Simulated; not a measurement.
The elements of this relaxed trial crystal are hidden behind letters.

```
lattice vectors (Å)
   2.4645    1.4229    4.4666
  -2.4645    1.4229    4.4666
   0.0000   -2.8458    4.4666
fractional positions
X 0.6512 0.6512 0.6512
X 0.3488 0.3488 0.3488
Z 0.8594 0.8594 0.8594
Z 0.1406 0.1406 0.1406
Q 0.0572 0.4476 0.7361
Q 0.7361 0.0572 0.4476
Q 0.4476 0.7361 0.0572
Q 0.9428 0.5524 0.2639
Q 0.2639 0.9428 0.5524
Q 0.5524 0.2639 0.9428
```

Theory: DFT PBE, scalar-relativistic, plane waves, PAW. The final run on the 10-atom cell used 420 eV, a Γ-centred 6×6×6 mesh, 0.02 eV smearing and no spin polarisation.

```
Space group                               : R-3 (No. 148)
Conventional cell                         : a = 4.929 Å, c = 13.400 Å
Volume per atom                           : 9.40 Å³
Density                                   : 5.11 g/cm³
Formation energy                          : −2.381 eV/atom
Gap on the 6×6×6 mesh of the 10-atom cell : 3.79 eV
```

Energies are uncorrected and count from the elements' standard states at the same level.

Task: X is a p-block element of period 3, Z is a p-block element of period 4 and Q is a p-block element of period 2. Which elements are they?

Result: X = Al, Z = Ga, Q = O, so the formula is AlGaO3, here in the ilmenite type. Density times volume gives a mean mass of 5.11 × 9.40/1.6605 = 28.9 u per atom, and this set has 28.9 u. Around Al lie 6 O at 1.89–1.98 Å; Ga has 3 O at 1.93 Å and 3 O at 2.13 Å; O is surrounded by 2 Al at 1.89–1.98 Å, 1 Ga at 1.93 Å and 1 Ga at 2.13 Å. Other sets within the hints have nearly the same mass, so mass alone doesn't settle it; this one was computed.

Kohn–Sham gaps at this level usually fall short of measured ones. A later test with randomly moved atoms came back to the same energy, though modes that don't fit the test's cell weren't probed.

Wall times with 10 atoms in the input, where recorded: PBE single point, 10 s; PBE cell relaxation (2 runs), 32 s to 2 min each. They ran on one thread of Intel Xeon Platinum 8259CL (Skylake/Cascade Lake). Launch command: `dft run input.yaml --threads 1 --pin off --max-ram 2560MiB --backend cpu --events-out ev --progress --plain --runs-dir out`. Each time covers all that its run computed. The hosts were shared with other jobs. The program was a development build.
